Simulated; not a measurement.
Input and command of a plane-wave DFT calculation:

```yaml
crystal:
  lattice:
    - [4.278960514, 0.0, 0.0]
    - [0.0, 4.278960514, 0.0]
    - [0.0, 0.0, 4.278960514]
  atoms:
    - { symbol: In, position: [0.0, 0.0, 0.0] }
    - { symbol: P, position: [0.0, 0.5, 0.5] }
    - { symbol: P, position: [0.5, 0.0, 0.5] }
    - { symbol: P, position: [0.5, 0.5, 0.0] }
basis:
  ecutwfc: 420
kpoints:
  mp_grid: { grid: [4, 4, 4] }
hamiltonian:
  xc: pbe
scf:
  occupations: { method: gaussian, width: 0.1 }
  lower_state_search: "off"
output:
  forces: true
  stress: true
  eigenvalues: true
relax:
  adjacent_minimum: "off"
  f_tol: 0.04
  max_steps: 70
  cell: { stress_tol: 0.4 }
```

```bash
dft run input.yaml --threads 1 --pin off --max-ram 2560MiB --backend cpu --events-out ev --progress --plain --runs-dir out
```

Processor: Intel(R) Xeon(R) 6975P-C (Granite Rapids), 1 thread, on a host shared with other jobs.

Task: How long does it run, and how much memory does it take?

Result: About 4 s on 1 thread of Intel(R) Xeon(R) 6975P-C (Granite Rapids), on a shared host, peak memory 0.35 GiB. It solves 18 bands at 10 k points (the mesh reduced by the symmetry that the task leaves, which can be less than the crystal's) with about 1365 plane waves (on the last cell), in 37 SCF iterations over 6 ionic steps.
